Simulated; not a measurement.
## CdBr2 (fluorite): gap against strain (isotropic on every length)

CdBr2 in the fluorite structure, relaxed with r2SCAN in a plane-wave code, then strained (isotropic on every length; changes of length per length, axes as in the cell below) with the atoms relaxed again within the symmetry that is left. It is cubic, Fm-3m (No. 225); a = 6.941 Å in the conventional setting, 27.86 Å³ an atom. Cd is surrounded by 8 Br at 3.01 Å; Br is surrounded by 4 Cd at 3.01 Å. Spin-unpolarised throughout. Whether this structure exists isn't addressed.

```
Cd Br
1.0
     0.00000    3.47043    3.47043
     3.47043    0.00000    3.47043
     3.47043    3.47043    0.00000
Cd Br
1 2
Cartesian
  0.0000 0.0000 0.0000
  1.7352 1.7352 1.7352
  5.2056 5.2056 5.2056
```

Gaps are the least over each mesh (PBE 6×6×6, r2SCAN 6×6×6, HSE06 4×4×4 when unstrained) and the special points, which keep their unstrained names; stress is the change from the unstrained cell, compression positive.

```
strain (%)  gap, PBE (eV)  gap, r2SCAN (eV)  gap, HSE06 (eV)  edges, HSE06  mean stress, r2SCAN (GPa)  energy rise, r2SCAN (meV/atom)
      -6.0          0.792             1.489            1.988         W → Γ                     +13.22                           162.1
      -3.0          0.533             1.190            1.686         W → Γ                      +5.18                            35.7
       0.0          0.314             0.925            1.408         X → Γ                       0.00                             0.0
     +1.23          0.227             0.822            1.302         X → Γ                      -1.52                             5.2
```

Task: Estimate the row for a strain of +2.5 %.

Result:
```
strain (%)  gap, PBE (eV)  gap, r2SCAN (eV)  gap, HSE06 (eV)  edges, HSE06  mean stress, r2SCAN (GPa)  energy rise, r2SCAN (meV/atom)
      +2.5          0.146             0.723            1.200         X → Γ                      -2.80                            20.4
```

With HSE06 the edges change from W → Γ (indirect) to X → Γ (indirect) between -3.0 and 0.0 %. With r2SCAN the edges change from W → Γ (indirect) to X → Γ (indirect) between -3.0 and 0.0 %. With PBE the edges change from W → Γ (indirect) to X → Γ (indirect) between -3.0 and 0.0 %.

Spin-orbit coupling is left out.

The meshes of the hybrids are coarse, so their gaps aren't converged to the digits shown.

Wall times with 3 atoms in the input: PBE single point (5 runs), 0.7 to 8 s each; r2SCAN single point (5 runs), 1.8 to 15 s each; HSE06 single point (5 runs), 14 s to 3.9 min each. They ran on 2 to 4 threads (processor not recorded). Each time covers all that its run computed. The program was a development build.
